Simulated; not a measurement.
The elements of this relaxed trial crystal are hidden behind letters.

```
lattice vectors (Å)
   4.5526    0.0000    0.0000
   0.0000    4.5526    0.0000
   0.0000    0.0000    4.8232
fractional positions
X 0.5000 0.0000 0.5000
X 0.0000 0.5000 0.5000
Z 0.0000 0.0000 0.0000
Z 0.7145 0.2855 0.7344
Z 0.2855 0.7145 0.7344
Z 0.7145 0.7145 0.2656
Z 0.2855 0.2855 0.2656
```

Computed with an electronic-structure code, DFT PBE, scalar-relativistic, plane waves, PAW. Settings of the last relaxation (7-atom cell): 420 eV, 8×8×6 k points, Gaussian smearing of 0.10 eV, no spin polarisation.

| Item | Value |
| --- | --- |
| Space group | P-42m (No. 111) |
| Conventional cell | a = 4.553 Å, c = 4.823 Å |
| Volume per atom | 14.28 Å³ |
| Density | 2.93 g/cm³ |
| Formation energy | +0.04 eV/atom |
| Gap on the 8×8×6 mesh of the 7-atom cell | 0 eV (a metal) |

Energies are uncorrected and count from the elements' standard states at the same level.

Problem. X is a p-block element of period 2 and Z is a p-block element of period 3. Which elements are they?

Solution. X = B, Z = P, so the formula is B2P5. Density times volume gives a mean mass of 2.93 × 14.28/1.6605 = 25.2 u per atom, and this set has 25.2 u. Among the elements that the hints allow, noble gases aside, only these give it. B is surrounded by 4 P at 1.98 Å; around P on a site of symmetry -42m lie 4 P at 2.24 Å; P on a site of symmetry m is surrounded by 2 B at 1.98 Å and 1 P at 2.24 Å.

An odd number of electrons in the primitive cell allows no gap without spin; a larger cell or a magnetic state could open one. The cell is a metal run without spin; a magnetic state may lie lower. A structure relaxed within its symmetry needn't be a true minimum. Another cell of the same search, in Pm, lies 138 meV/atom lower, so this cell isn't the stable form at this level.

Time and hardware: 3 of the runs behind this (PBE cell relaxation; inputs of 7 to 14 atoms) needed 24 s to 4.1 min of wall time each, on 1 to 4 threads of Arm Neoverse V2. Launch command of the longest: `dft run input.yaml --threads 4 --pin off --max-ram 10240MiB --backend cpu --events-out ev --progress --plain --runs-dir out`. The hosts were shared with other jobs. The program was a development build.
